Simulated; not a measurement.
# RaS (rocksalt): other levels of theory at one geometry

Task: rerun one cell of RaS (rocksalt) with changes to the functional and spin–orbit coupling, and weigh what each level gives against its time. This structure was made by substitution into a known type, so it needn't be the compound's stable form.

Program: an electronic-structure code. Level of theory: DFT at several levels, plane waves, PAW. These are calculated values, not measurements.

1 further run of the same task is left out (it didn't finish).

## (1) The system as given

The structure is cubic, space group Fm-3m (No. 225). The conventional cell has a = 6.625 Å, b = 6.625 Å, c = 6.625 Å, α = 90.00°, β = 90.00°, γ = 90.00°. Ra (site symmetry m-3m) has 6 S at 3.31 Å as nearest neighbours. S (site symmetry m-3m) has 6 Ra at 3.31 Å as nearest neighbours.

As a file:

```
Ra S
1.0
     0.00000    3.31251    3.31251
     3.31251    0.00000    3.31251
     3.31251    3.31251    0.00000
Ra S
1 1
Cartesian
  3.3125 3.3125 3.3125
  0.0000 0.0000 0.0000
```

This cell comes from an earlier session at PBE: 36.347 Å³/atom at 0.02 GPa, on a 10×10×10 mesh, mesh gap 2.44 eV.

Levels to run: PBE+SOC; r²SCAN; PBEsol; LDA. Hardware: 2 threads of an x86-64 CPU, shared host.

## (2) PBE+SOC

The input, input.yaml:

```yaml
crystal:
  lattice:
    - [0.0, 3.3125149494, 3.3125149494]
    - [3.3125149494, 0.0, 3.3125149494]
    - [3.3125149494, 3.3125149494, 0.0]
  atoms:
    - { symbol: Ra, position: [0.5, 0.5, 0.5] }
    - { symbol: S, position: [0.0, 0.0, 0.0] }
basis:
  ecutwfc: 600
  ecutrho_ratio: 5
kpoints:
  mp_grid: { grid: [10, 10, 10] }
hamiltonian:
  xc: pbe
scf:
  occupations: { method: gaussian, width: 0.05 }
output:
  forces: true
  stress: true
  eigenvalues: true
  populations: true
  dos: { projected: true, de: 0.02 }
magnetization:
  noncollinear: true
  spin_orbit: true
```

The log of the run (excerpt; [...] marks lines left out):

```text
Warning: RAYON_NUM_THREADS=2 ignored (pool sized by the plan → 2); use --threads N
[...]
Pseudopotentials: kind: paw_fr
Pseudopotential: Ra, paw, valence charge 20, recommended cutoff 540 eV (normal), Ra.paw
Pseudopotential: S, paw_fr, valence charge 6, recommended cutoff 420 eV (normal), S.paw#standard-fr
Functional definition: PBE
[...]
non-collinear run that drives no moment, with spin-orbit: no starting moment large enough to seed its density (crystal.atoms[].spin), no starting occupations that ask for one, no magnetisation constraint and no magnetic field, so the semilocal B_xc is pinned to zero
Crystal: 2 atoms, lattice volume = 72.695 Å³
Basis set: ecut = 600 eV, 2421 PW (Γ), exchange–correlation on 90×90×90 points (8 copies of the dense FFT grid, shifted against one another)
Bands: 34, of which v1, the nominal top of the filled ones, is band 26 counted from 1 (25 counted from 0)
Symmetry: 48 space group operations + 48 with time reversal
Magnetic group: BNS 225.117 (UNI 1619), of the structure as read, at distance tolerance 4.2e-5 Å
k-points: 47 of 1000
Projection manifold: j_resolved (fully-relativistic pseudo-atomic orbitals)
[...]
SCF iter   1: F=—  HF=-16269.013099 eV  |F-HF|=—  |Δ(HF+E_count)|=         —  Δρ=2.17e-2  dr2=5.55e-1  dr2_m=0.00e0 (ungated)  ethr=3.10e-3  |M|=0.00e0 ∫|m|=0.00e0 μB  |m|>n=0.0e0 m-floor=0.0e0 τ_xc=0.0e0  β_m=0.30  ⟨swp⟩=10.1  Hψ=4827  notcnv=0  defer=2
[...]
SCF iter   7: F=-16268.884348 eV  HF=-16268.884348 eV  |F-HF|=3.23e-8  |Δ(HF+E_count)|=   7.83e-7  Δρ=6.77e-6  dr2=5.55e-8  dr2_m=0.00e0 (ungated)  ethr=3.85e-10  |M|=0.00e0 ∫|m|=0.00e0 μB  |m|>n=0.0e0 m-floor=0.0e0 τ_xc=0.0e0  ⟨swp⟩=11.6  Hψ=5136  notcnv=0
[...]
SCF converged after 7 iterations
Magnetization: |M| = 0.0000 μB,  M = (+0.0000, +0.0000, +0.0000) μB
Absolute magnetization: 0.0000 μB (∫|m|)
  site 0: m = (+0.0000, +0.0000, +0.0000) μB, |m| = 0.0000 μB  (R = 1.37 Å)
  site 1: m = (+0.0000, +0.0000, +0.0000) μB, |m| = 0.0000 μB  (R = 1.37 Å)
Free energy (F): -16268.884348 eV
[...]
E sigma→0 (E₀):  -16268.884348 eV
Fermi energy:    8.151718 eV
[...]
--- Forces (eV/Å), atoms counted from 1 ---
  atom   1  Ra     0.00000000    -0.00000000     0.00000000
  atom   2  S      0.00000000    -0.00000000     0.00000000
[...]
--- Stress (GPa, compression-positive) ---
       -0.100133       0.000000       0.000000
        0.000000      -0.100133      -0.000000
       -0.000000       0.000000      -0.100133
  P = ⅓ Tr σ = -0.1001 GPa (-1.001 kbar)
--- Band table (eV; the first three rows and the last of 47) ---
[...]
--- Löwdin populations: 2 sites ---
  site symbol       q [e]
     0     Ra     18.4233
     1      S      7.3295
  spilling = 0.009509 (of n_electrons = 26.000000)
```

It took 63 s on 2 threads of an x86-64 CPU, shared host; peak memory 1.1 GiB.

Result: volume 36.347 Å³/atom, pressure -0.10 GPa, gap on the mesh 2.26 eV.

The density of states, summed over windows 1 eV wide (valence-band top at zero):

```
from  to  total  S 3p  Ra 7s
  -7  -6   0.00  0.00   0.00
  -6  -5   0.00  0.00   0.00
  -5  -4   0.00  0.00   0.00
  -4  -3   0.00  0.00   0.00
  -3  -2   0.00  0.00   0.00
  -2  -1   1.70  1.35   0.26
  -1   0   4.30  3.94   0.04
   0   1   0.00  0.00   0.00
   1   2   0.00  0.00   0.00
   2   3   0.24  0.00   0.00
```

Below -7 eV the file holds 4.0 more states, down to its end at -9 eV.

## (3) r²SCAN

input.yaml: that of step 2 with these lines changed.

```diff
@@ -14,3 +14,3 @@
 hamiltonian:
-  xc: pbe
+  xc: r2scan
 scf:
@@ -22,5 +22 @@
   populations: true
-  dos: { projected: true, de: 0.02 }
-magnetization:
-  noncollinear: true
-  spin_orbit: true
```

The log of the run (excerpt; [...] marks lines left out):

```text
Warning: RAYON_NUM_THREADS=2 ignored (pool sized by the plan → 2); use --threads N
[...]
Pseudopotentials: kind: paw
[... 1 set-up line as earlier in the session ...]
Pseudopotential: S, paw, valence charge 6, recommended cutoff 500 eV (meta_gga), S.paw
Functional definition: r2SCAN
[...]
Crystal: 2 atoms, lattice volume = 72.695 Å³
Basis set: ecut = 600 eV, 2421 PW (Γ), exchange–correlation on 180×180×180 points (64 copies of the dense FFT grid, shifted against one another)
Bands: 17, of which v1, the nominal top of the filled ones, is band 13 counted from 1 (12 counted from 0)
Symmetry: 48 space group operations
Space group: Fm-3m (ITA 225), of the structure as read, at distance tolerance 4.2e-5 Å
k-points: 47 of 1000
[...]
SCF converged after 7 iterations
Free energy (F): -16277.783700 eV
[...]
E sigma→0 (E₀):  -16277.783700 eV
Fermi energy:    8.023547 eV
[...]
--- Forces (eV/Å), atoms counted from 1 ---
  atom   1  Ra     0.00000000     0.00000000    -0.00000000
  atom   2  S     -0.00000000     0.00000000     0.00000000
[...]
--- Stress (GPa, compression-positive) ---
       -0.050137      -0.000000       0.000000
        0.000000      -0.050137       0.000000
        0.000000      -0.000000      -0.050137
  P = ⅓ Tr σ = -0.0501 GPa (-0.501 kbar)
--- Band table (eV; the first three rows and the last of 47) ---
  k-point 0: bands = ["-56.4730", "-56.4730", "-56.4730", "-56.4641", "-56.4641", "-22.0009", "-3.9798", "-3.2093", "-3.2093", "-3.2093", "6.6222", "6.6222", "6.6222", "10.0878", "11.3329", "11.3329", "11.3329"]
[...]
--- Löwdin populations: 2 sites ---
  site symbol       q [e]
     0     Ra     18.4044
     1      S      7.3628
  spilling = 0.008955 (of n_electrons = 26.000000)
```

It took 30 s on 2 threads of an x86-64 CPU, shared host; peak memory 0.92 GiB.

Read off: volume 36.347 Å³/atom, pressure -0.05 GPa, gap on the mesh 2.78 eV.

## (4) PBEsol

input.yaml: that of step 3 with these lines changed.

```diff
@@ -14,3 +14,3 @@
 hamiltonian:
-  xc: r2scan
+  xc: pbesol
 scf:
```

The log of the run (excerpt; [...] marks lines left out):

```text
Warning: RAYON_NUM_THREADS=2 ignored (pool sized by the plan → 2); use --threads N
[...]
[... 2 set-up lines as earlier in the session ...]
Pseudopotential: S, paw, valence charge 6, recommended cutoff 420 eV (normal), S.paw
Functional definition: PBEsol
[...]
Crystal: 2 atoms, lattice volume = 72.695 Å³
Basis set: ecut = 600 eV, 2421 PW (Γ), exchange–correlation on 90×90×90 points (8 copies of the dense FFT grid, shifted against one another)
Bands: 17, of which v1, the nominal top of the filled ones, is band 13 counted from 1 (12 counted from 0)
[... 2 set-up lines as earlier in the session ...]
k-points: 47 of 1000
[...]
SCF iter   1: F=—  HF=-16074.453773 eV  |F-HF|=—  |Δ(HF+E_count)|=         —  Δρ=2.46e-2  dr2=7.56e-1  ethr=3.10e-3  ⟨swp⟩=7.8  Hψ=5137  notcnv=0
[...]
SCF converged after 7 iterations
Free energy (F): -16074.206816 eV
[...]
E sigma→0 (E₀):  -16074.206816 eV
Fermi energy:    7.893620 eV
[...]
--- Forces (eV/Å), atoms counted from 1 ---
  atom   1  Ra     0.00000000     0.00000000    -0.00000000
  atom   2  S     -0.00000000     0.00000000     0.00000000
[...]
--- Stress (GPa, compression-positive) ---
       -1.734423       0.000000       0.000000
        0.000000      -1.734423       0.000000
       -0.000000      -0.000000      -1.734423
  P = ⅓ Tr σ = -1.7344 GPa (-17.344 kbar)
--- Band table (eV; the first three rows and the last of 47) ---
  k-point 0: bands = ["-55.1217", "-55.1217", "-55.1217", "-55.1144", "-55.1144", "-21.2110", "-3.4247", "-2.7905", "-2.7905", "-2.7905", "6.7352", "6.7352", "6.7352", "9.4309", "10.8993", "10.8993", "10.8993"]
[...]
--- Löwdin populations: 2 sites ---
  site symbol       q [e]
     0     Ra     18.4378
     1      S      7.3044
  spilling = 0.009914 (of n_electrons = 26.000000)
```

It took 19 s on 2 threads of an x86-64 CPU, shared host; peak memory 0.55 GiB.

This gives: volume 36.347 Å³/atom, pressure -1.73 GPa, mesh gap 2.31 eV.

## (5) LDA

input.yaml: that of step 4 with these lines changed.

```diff
@@ -14,3 +14,3 @@
 hamiltonian:
-  xc: pbesol
+  xc: lda
 scf:
```

The log of the run (excerpt; [...] marks lines left out):

```text
Warning: RAYON_NUM_THREADS=2 ignored (pool sized by the plan → 2); use --threads N
[...]
[... 3 set-up lines as earlier in the session ...]
Functional definition: SPW92
[...]
Crystal: 2 atoms, lattice volume = 72.695 Å³
Basis set: ecut = 600 eV, 2421 PW (Γ)
Bands: 17, of which v1, the nominal top of the filled ones, is band 13 counted from 1 (12 counted from 0)
[... 2 set-up lines as earlier in the session ...]
k-points: 47 of 1000
[...]
SCF iter   1: F=—  HF=-15881.284878 eV  |F-HF|=—  |Δ(HF+E_count)|=         —  Δρ=2.38e-2  dr2=7.39e-1  ethr=3.10e-3  ⟨swp⟩=7.7  Hψ=5121  notcnv=0
[...]
SCF iter   7: F=-15880.997020 eV  HF=-15880.997020 eV  |F-HF|=4.83e-9  |Δ(HF+E_count)|=   4.00e-8  Δρ=2.77e-6  dr2=6.41e-9  ethr=3.85e-10  ⟨swp⟩=7.0  Hψ=4665  notcnv=0
[...]
SCF converged after 7 iterations
Free energy (F): -15880.997020 eV
[...]
E sigma→0 (E₀):  -15880.997020 eV
Fermi energy:    7.716472 eV
[...]
--- Forces (eV/Å), atoms counted from 1 ---
  atom   1  Ra     0.00000000     0.00000000     0.00000000
  atom   2  S     -0.00000000    -0.00000000    -0.00000000
[...]
--- Stress (GPa, compression-positive) ---
       -2.838853       0.000000       0.000000
        0.000000      -2.838853       0.000000
        0.000000       0.000000      -2.838853
  P = ⅓ Tr σ = -2.8389 GPa (-28.389 kbar)
--- Band table (eV; the first three rows and the last of 47) ---
  k-point 0: bands = ["-55.2783", "-55.2783", "-55.2783", "-55.2713", "-55.2713", "-21.4456", "-3.5461", "-2.9602", "-2.9602", "-2.9602", "6.5964", "6.5964", "6.5964", "9.1796", "10.6826", "10.6826", "10.6826"]
[...]
--- Löwdin populations: 2 sites ---
  site symbol       q [e]
     0     Ra     18.4445
     1      S      7.2939
  spilling = 0.010060 (of n_electrons = 26.000000)
```

Wall time 24 s (2 threads of an x86-64 CPU, shared host); peak memory 0.52 GiB.

Read off: volume 36.347 Å³/atom, pressure -2.84 GPa, gap on the mesh 2.23 eV.

## (6) The ladder

| level | mesh | gap on the mesh (eV) | pressure (GPa) | time |
| --- | --- | --- | --- | --- |
| PBE | 10×10×10 | 2.44 | 0.0 | 44 s* |
| LDA | 10×10×10 | 2.23 | -2.8 | 24 s |
| PBEsol | 10×10×10 | 2.31 | -1.7 | 19 s |
| PBE+SOC | 10×10×10 | 2.26 | -0.1 | 63 s* |
| r²SCAN | 10×10×10 | 2.78 | -0.1 | 30 s |

Times are on 2 threads of an x86-64 CPU, shared host. * Includes bands or densities of states.

The pressure runs from -2.8 GPa (LDA) to 0.0 GPa (PBE); a negative pressure means that level wants a smaller cell, a positive one a larger cell. The gap is widest with r²SCAN (2.78 eV) and narrowest with LDA (2.23 eV). Spin–orbit coupling alone moves the gap by -0.18 eV. Total energies of different levels have different zeros and can't be compared.

These are semilocal Kohn-Sham gaps, which aren't the measured quantity. Such gaps usually fall short of the measured ones.
